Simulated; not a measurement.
6 guesses for YF₅ and where they end

Theory: DFT PBE, scalar-relativistic, plane waves, PAW. Settings: cutoff 420 eV, Γ-centred meshes spaced at most about 0.3 Å⁻¹, and about 0.25 Å⁻¹ or finer for metals (2π included), Gaussian smearing. Collinear spin in cells that started with moments and kept them past the coarse steps, no spin elsewhere.

Each guess was relaxed in cell and atoms at zero pressure, within the symmetry of its start. All energies are static (0 K, no zero-point motion). Coordination counts F atoms around Y (those within 1.25 times the shortest such distance or 1.15 times the sum of covalent radii, 1.27 where that leaves under three; a plus sign parts nearer from farther groups).

| guess | made from | start group | V start (Å³/atom) | end group | V end (Å³/atom) | coordination at the end | gap on mesh (eV) | largest moment (μB) | E over the lowest end (meV/atom) |
| --- | --- | --- | --- | --- | --- | --- | --- | --- | --- |
| 1 | LaZn5 type | P6/mmm | 14.4 | ? | ? | ? | ? | ? | ? |
| 2 | random cell | P4mm | 14.6 | P4/mmm | 17.0 | Y 2+8 | 0 | - | 125 |
| 3 | random cell | P6/mmm | 14.2 | P6/mmm | 11.7 | Y 2+6 | 0 | 0.7 | 73 |
| 4 | BaSn5 type | P6/mmm | 14.1 | P6/mmm | 11.8 | Y 2+12 | 0.11 | 0.5 | 0 |
| 5 | random cell | P6/mmm | 14.6 | P6/mmm | 35.9 | Y 2 | 0 | 0.7 | 1151 |
| 6 | HoCu5 type | F-43m | 13.3 | F-43m | 10.6 | Y 16 | 0 | 0.5 | 220 |

Guess 1 as it starts:

```
CELL_PARAMETERS angstrom
5.03783 0.00000 0.00000
-2.51891 4.36289 0.00000
0.00000 0.00000 3.92433
ATOMIC_POSITIONS crystal
Y 0.00000 0.00000 0.00000
F 0.33333 0.66667 0.00000
F 0.66667 0.33333 0.00000
F 0.50000 0.00000 0.50000
F 0.50000 0.50000 0.50000
F 0.00000 0.50000 0.50000
```

Question: Fill in the missing row: what does this guess relax into, and where does it rank?

Answer: It ends in space group P6/mmm (No. 191), with a = 4.100 Å, c = 5.018 Å, 12.2 Å³/atom and no gap, with moments up to 0.3 μB. It lies 225 meV/atom over the lowest end, within the noise of guess 6 and below guess 5. Counting F atoms around Y, this end has Y 6 and the lowest (guess 4) has Y 2+12.

```yaml
crystal:
  lattice:
    - [4.10016, 0.00000, 0.00000]
    - [-2.05008, 3.55084, 0.00000]
    - [0.00000, 0.00000, 5.01776]
  atoms:
    - { symbol: Y, position: [0.00000, 0.00000, 0.00000] }
    - { symbol: F, position: [0.33333, 0.66667, 0.00000] }
    - { symbol: F, position: [0.66667, 0.33333, 0.00000] }
    - { symbol: F, position: [0.50000, 0.00000, 0.50000] }
    - { symbol: F, position: [0.50000, 0.50000, 0.50000] }
    - { symbol: F, position: [0.00000, 0.50000, 0.50000] }
```

Formation energies are uncorrected and refer to the elements' standard structures at the same level (F₂ as a molecule).

Question: Is the lowest end bound against the elements?

Answer: Yes: its formation energy is −2.379 eV/atom. It lies below the elements, which doesn't yet make it stable against other compounds or structures.

The k mesh leaves some 4 meV/atom of noise in the energy of each metallic cell. Weakly bound directions are ill-defined at this level, which has no dispersion term (P6/mmm at 12.2 Å³/atom, P6/mmm at 35.9 Å³/atom), and this can change margins and order among such cells. Kohn–Sham gaps at this level usually fall short of measured ones. The magnetic state reached may not be the lowest. Cells relaxed within their symmetry can be saddle points. A lower structure may well exist outside this small set. Some candidate types were left out of the draw beforehand, so a known form may be missing.

Cost: 6 of the runs behind this (PBE cell relaxation; inputs of 6 atoms) took 1.9 to 11 min of wall time each (median 2.8 min), on one thread of Intel Xeon at 2.5 GHz (Skylake/Cascade Lake). Launch command: `dft run input.yaml --threads 1 --pin off --max-ram 2560MiB --backend cpu --events-out ev --progress --plain --runs-dir out`. The hosts were shared, and the program was a development build.
